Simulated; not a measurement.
Method: DFT PBE, scalar-relativistic, plane waves, PAW. All cells share a 420 eV cutoff and Γ-centred k meshes spaced at most about 0.3 Å⁻¹ (2π included). No spin polarisation.

These are static total energies at zero pressure.

Two forms of Li4GeN2 were relaxed alike.

A.

```yaml
crystal:
  lattice:
    - [5.27169, -1.61577, 0.00000]
    - [5.27169, 1.61577, 0.00000]
    - [-2.23364, 0.00000, 4.90444]
  atoms:
    - { symbol: Li, position: [0.14637, 0.14637, 0.36449] }
    - { symbol: Li, position: [0.00550, 0.00550, 0.61453] }
    - { symbol: Li, position: [0.54748, 0.54748, 0.04483] }
    - { symbol: Li, position: [0.36570, 0.36570, 0.21188] }
    - { symbol: Ge, position: [0.71473, 0.71473, 0.81117] }
    - { symbol: N, position: [0.16028, 0.16028, 0.99488] }
    - { symbol: N, position: [0.55994, 0.55994, 0.45821] }
```

B.

```yaml
crystal:
  lattice:
    - [-2.68767, 4.06406, 2.38330]
    - [2.68767, -4.06406, 2.38330]
    - [2.68767, 4.06406, -2.38330]
  atoms:
    - { symbol: Li, position: [0.61073, 0.19591, 0.94981] }
    - { symbol: Li, position: [0.24609, 0.66092, 0.05019] }
    - { symbol: Li, position: [0.61073, 0.66092, 0.41482] }
    - { symbol: Li, position: [0.24609, 0.19591, 0.58518] }
    - { symbol: Ge, position: [0.90351, 0.90351, 0.00000] }
    - { symbol: N, position: [0.91333, 0.10642, 0.80691] }
    - { symbol: N, position: [0.29951, 0.10642, 0.19309] }
```

Problem. Which would you expect to be lower, and how large is the difference?

Solution. A is lower, by 47 meV/atom. A has space group Cm (No. 8), 11.9 Å³/atom and a gap of 1.19 eV on its mesh; B has space group Imm2 (No. 44), 14.9 Å³/atom and a gap of 1.06 eV. Counting Ge or Li atoms around N (for each partner element, those within 1.25 times its shortest distance or 1.15 times the sum of covalent radii, where it is the nearest in units of that sum or under 1.3), A has N 7 and B has N 5. The denser one is the lower, and pressure would at first widen the difference. In A, Li on its first site has 3 N at 2.02–2.06 Å and 3 Li at 2.28–2.38 Å; around Ge lie 1 N at 1.93 Å, 2 N at 2.10 Å and 7 Li at 2.56–2.74 Å; N on its first site has 5 Li at 1.99–2.09 Å and 2 Ge at 2.10 Å; 4 more sites not described. In B, around Li lie 2 N at 1.95–1.98 Å; around Ge lie 2 N at 1.84 Å; around N lie 1 Ge at 1.84 Å and 4 Li at 1.95–1.98 Å. Both come from invented guesses.

Kohn–Sham gaps at this level usually fall short of measured ones. Cells relaxed within their symmetry can be saddle points.
